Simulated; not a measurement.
## How the vibrations of Si2SnGe change with volume

The calculation used an electronic-structure code, DFT PBEsol, scalar-relativistic, plane waves, PAW. Plane waves to 420 eV; Γ-centred k mesh 12×12×12; Fermi-Dirac smearing of 0.15 eV. No spin polarisation. Phonons by linear response, acoustic sum rule imposed.

The cell, relaxed at this level:
```cif
data_structure
_symmetry_space_group_name_H-M 'P 1'
_symmetry_Int_Tables_number 1
_cell_length_a 7.0904
_cell_length_b 7.0904
_cell_length_c 7.0904
_cell_angle_alpha 33.439
_cell_angle_beta 33.439
_cell_angle_gamma 33.439
_cell_volume 96.40
loop_
_atom_site_label
_atom_site_type_symbol
_atom_site_fract_x
_atom_site_fract_y
_atom_site_fract_z
_atom_site_occupancy
Si1 Si 0.00534 0.00534 0.00534 1
Si2 Si 0.49522 0.49522 0.49522 1
Sn1 Sn 0.62448 0.62448 0.62448 1
Ge1 Ge 0.12496 0.12496 0.12496 1
```

The cell was built by swapping an element in a database structure (itself possibly hypothetical) and relaxing; it need not be the stable form of this composition. Without a gap, frequencies depend on the k mesh and the smearing, soft modes most.

Cells at 0.98 and 1.02 times the equilibrium volume were relaxed in shape and atoms as far as symmetry leaves them free; γ = −d ln ν / d ln V, modes matched by rank.

Question: Give the optical frequencies at Γ (cm⁻¹) at the three volumes and the mode Grüneisen parameters.

Answer:
```tsv
0.98 V	V	1.02 V	γ	degeneracy
58	61	63	-1.82	2
194	190	187	0.96	1
354	347	339	1.12	1
360	352	343	1.25	2
366	359	352	1.01	2
387	378	369	1.16	1
```

Question: What pressures hold the two strained cells, and what bulk modulus follows?

Answer: 1.42 GPa at 0.98 V and -1.28 GPa at 1.02 V, so B = −dP/d ln V ≈ 68 GPa.

The bands only touch here, so at this level the crystal is a zero-gap semiconductor or semimetal, not an ordinary metal; spin–orbit coupling, left out, can open or move such a gap.

Wall time of the runs, where recorded: PBEsol cell relaxation (4 atoms), 43 s; PBEsol fixed-volume relaxation (2 runs, 4 atoms), 54 to 66 s each; PBEsol phonon run (3 runs), 5.8 to 6 min each. They ran on 2 threads of Intel Xeon 6975P-C (Granite Rapids). Launch command: `dft run input.yaml --threads 2 --pin off --max-ram 6144MiB --backend cpu --events-out ev --progress --plain --runs-dir out`. The times give a sense of scale, and aren't a controlled comparison. The hosts were shared, so the times are rough. The program was a development build.
